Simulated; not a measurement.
Method: DFT PBE, scalar-relativistic, plane waves, PAW. All cells share a 420 eV cutoff and Γ-centred k meshes spaced at most about 0.3 Å⁻¹ (2π included). No spin polarisation.

Each guess is relaxed in cell and atoms at zero pressure, on a coarse mesh first where it starts far from rest and then on a converged one. The steps can't lower the symmetry of the start, but it can rise. Energies are static (0 K, no zero-point motion).

Two unrelaxed guesses for SiGe3O8:

A.

```cif
data_structure
_symmetry_space_group_name_H-M 'P-4m2'
_symmetry_Int_Tables_number 115
_cell_length_a 4.6864
_cell_length_b 4.6864
_cell_length_c 6.6275
_cell_angle_alpha 90.000
_cell_angle_beta 90.000
_cell_angle_gamma 90.000
_cell_volume 145.55
loop_
_atom_site_label
_atom_site_type_symbol
_atom_site_symmetry_multiplicity
_atom_site_Wyckoff_symbol
_atom_site_fract_x
_atom_site_fract_y
_atom_site_fract_z
_atom_site_occupancy
Si1 Si 1 d 0.00000 0.00000 0.50000 1
Ge1 Ge 1 b 0.50000 0.50000 0.00000 1
Ge2 Ge 2 g 0.50000 0.00000 0.25000 1
O1 O 4 j 0.25000 0.00000 0.37500 1
O2 O 4 k 0.75000 0.50000 0.87500 1
```

B.

```cif
data_structure
_symmetry_space_group_name_H-M 'P-4m2'
_symmetry_Int_Tables_number 115
_cell_length_a 4.6864
_cell_length_b 4.6864
_cell_length_c 6.6275
_cell_angle_alpha 90.000
_cell_angle_beta 90.000
_cell_angle_gamma 90.000
_cell_volume 145.55
loop_
_atom_site_label
_atom_site_type_symbol
_atom_site_symmetry_multiplicity
_atom_site_Wyckoff_symbol
_atom_site_fract_x
_atom_site_fract_y
_atom_site_fract_z
_atom_site_occupancy
Si1 Si 1 c 0.50000 0.50000 0.50000 1
Ge1 Ge 1 a 0.00000 0.00000 0.00000 1
Ge2 Ge 2 g 0.50000 0.00000 0.25000 1
O1 O 4 k 0.50000 0.75000 0.37500 1
O2 O 4 j 0.00000 0.25000 0.87500 1
```

**Question.** Do they relax into the same structure? If not, which is lower?

**Answer.** Yes. Both fall into one structure. A: P-4m2 at 12.1 Å³/atom → P-4m2 at 20.3 Å³/atom; B: P-4m2 at 12.1 Å³/atom → P-4m2 at 20.3 Å³/atom. Conventional cell: a = 5.556 Å, c = 7.885 Å. Si has 4 O at 1.62 Å; Ge on a site of symmetry -4m2 is surrounded by 4 O at 1.73 Å; Ge on a site of symmetry 2mm is surrounded by 4 O at 1.73–1.74 Å; O on its first site is surrounded by 1 Si at 1.62 Å and 1 Ge at 1.74 Å; 1 more site not described.

```
CELL_PARAMETERS angstrom
5.55570 0.00000 0.00000
0.00000 5.55570 0.00000
0.00000 0.00000 7.88522
ATOMIC_POSITIONS crystal
Si 0.50000 0.50000 0.50000
Ge 0.00000 0.00000 0.00000
Ge 0.50000 0.00000 0.26066
Ge 0.00000 0.50000 0.73934
O 0.50000 0.74118 0.38418
O 0.00000 0.24911 0.86881
O 0.50000 0.25882 0.38418
O 0.00000 0.75089 0.86881
O 0.75089 0.00000 0.13119
O 0.25882 0.50000 0.61582
O 0.24911 0.00000 0.13119
O 0.74118 0.50000 0.61582
```

Ends held by symmetry can be saddle points. This end isn't the lowest form computed: that has space group P-4 (No. 81) and lies 102 meV/atom below it. Some candidate types were left out of the draw beforehand, so a known form may be missing.
